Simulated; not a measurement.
**Two states of H4OsCl2O2**

```yaml
crystal:
  lattice:
    - [3.72119, 4.39590, 0.09431]
    - [3.72764, -4.40145, 0.07218]
    - [0.44259, -0.00971, -3.65136]
  atoms:
    - { symbol: Os, position: [0.00259, 0.99879, 0.00440] }
    - { symbol: Cl, position: [0.24094, 0.24095, 0.44028] }
    - { symbol: Cl, position: [0.76143, 0.76379, 0.56169] }
    - { symbol: O, position: [0.24631, 0.75707, 0.99696] }
    - { symbol: O, position: [0.75784, 0.24353, 0.99942] }
    - { symbol: H, position: [0.42390, 0.77318, 0.89793] }
    - { symbol: H, position: [0.22824, 0.57811, 0.09574] }
    - { symbol: H, position: [0.57878, 0.23122, 0.09356] }
    - { symbol: H, position: [0.76914, 0.42170, 0.90340] }
```

Level: r2SCAN, with U_eff = 3.4 eV on Os d, V = 0.62 eV between Os d and Cl p within 3.021 Å (all-electron-ortho-atomic projectors); 500 eV; 3×3×5 (shifted by 0, 0.5, 0.5 steps) mesh; fermi-dirac occupations (width 0.1112 eV); the program, fixed geometry. The cell carries a charge of -1 e on a uniform background.

State A: Os1 up (collinear spin). State B: no moments (no spin polarisation).

Task: Which state is lower, and how do they differ?

Result: State A is lower by 61.1 meV an atom at zero smearing; in free energy at this smearing B lies +56.4 meV an atom from A.

```tsv
state	free energy (meV/atom)	largest moment in a small sphere (μB)	net moment (μB/cell)	gap on mesh (eV)	pressure (GPa)	largest force (eV/Å)
A	0.0	0.55	0.99	0.68	n/a	5.43
B	56.4	0.00	0.00	metal	n/a	4.79
```

Origin: a cell with a point defect, so it need not be a known compound. Caveats: an odd or shifted mesh can miss the band edges, so this level's true gap may be smaller; no spin-orbit coupling, which can shift this gap by tenths of an eV; atoms or cell far from equilibrium; charged cell with a uniform background; odd electron count without spin polarisation, so a magnetic state may lie lower; the k mesh is coarse if the cell is a metal.

Cost: of two timed runs behind this (inputs of 9 atoms), the shorter needed 11 s of wall time and the longer 69 s, on 2 threads of Intel Xeon 6975P-C (Granite Rapids). Launch command: `dft run input.yaml --threads 2 --pin off --max-ram 5120MiB --backend cpu --events-out ev --progress --plain --runs-dir out`. The hosts were shared with other jobs. The program was a development build.
